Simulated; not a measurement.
## EuZn: what a change of scf.occupations.width, scf.occupations.method, scf.convergence.dr2_threshold does

All numbers are calculated (PBEsol, collinear spin, no spin-orbit coupling; PAW set soft_2, 420 eV, k-mesh 8×8×8), not measured. These are the settings of the reference run.

Cell:

```
Eu Zn
1.0
     3.64994    0.00000    0.00000
     0.00000    3.64994    0.00000
     0.00000    0.00000    3.64994
Eu Zn
1 1
Direct
  0.00000 0.00000 0.00000
  0.50000 0.50000 0.50000
```

The reference run of this cell is solved again as a single point with these keys changed:

| key | reference run | changed run |
| --- | --- | --- |
| scf.occupations.width | 0.05 | not typed |
| scf.occupations.method | gaussian | tetrahedron_uncorrected |
| scf.convergence.dr2_threshold | not typed | 0.0001 |

Q: Does this change matter?

A: 

```
                                    quantity  reference run  changed run
energy, changed less reference (meV an atom)              0         25.3
                              pressure (GPa)            0.0          0.1
                        largest force (eV/Å)           0.00         0.00
                        gap on the mesh (eV)           0.00         0.00
                     moment of the cell (μB)           7.09         7.01
```

The energy moves by 25 meV an atom (0.05 eV for the cell). It took 14 iterations.

Caveats: the reference run: 4f shell without a U, which puts 4f levels too near the Fermi level; the reference run: open f or d shells may hold a state above the lowest; a single point, atoms not relaxed again.

Cost: of two timed runs behind this (inputs of 2 atoms), the shorter needed 0.8 s of wall time and the longer 4.5 s, on 8 threads of Intel Xeon 6975P-C (Granite Rapids). Of these: PBEsol cell relaxation, 4.5 s. Launch command: `dft run input.yaml --threads 8 --pin off --max-ram 14336MiB --backend cpu --events-out ev --progress --plain --runs-dir out`. The hosts were shared with other jobs. The program was a development build.
